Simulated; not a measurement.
All-electron LAPW under PBE, scalar-relativistic, energies extrapolated to zero smearing. Slabs are 1×1 cells cut from bulk crystals relaxed on PAW files, with atoms then relaxed, 16 to 20 Å of vacuum, a dipole correction, k spacings of 0.16 to 0.26 Å⁻¹ and smearing of 0.02 to 0.1 eV, without spin–orbit coupling or spin polarisation. The bulk type named needn't be the stable one, and no reconstruction is allowed.

| slab | area (Å²) | γ (J/m²) | Φ (eV) | Δd12 (%) |
| --- | --- | --- | --- | --- |
| rocksalt NbN (100), 1 layer | 9.78 | 1.79 | 4.34 | – |
| rocksalt NbN (100), 3 layers | 9.78 | 1.29 | 3.27 | ? |
| rocksalt NbN (100), 2 layers | 9.78 | 0.95 | 3.21 | -1.6 |
| rocksalt NbN (100), 4 layers | 9.78 | ? | 3.20 | -0.4 |

Fill in "Δd12 (%)" for the row "rocksalt NbN (100), 3 layers".

-0.1.

Give the missing entry: row "rocksalt NbN (100), 4 layers", column "γ (J/m²)".

0.91.

Run times: 11 timed runs behind this (inputs of 2 to 8 atoms) took 19 s to 3.3 min of wall time each (median 68 s), on 1 to 3 threads of AMD EPYC 7R43 (Zen 3) or Intel Xeon 6975P-C (Granite Rapids). The hosts were shared with other jobs. The program was a development build.
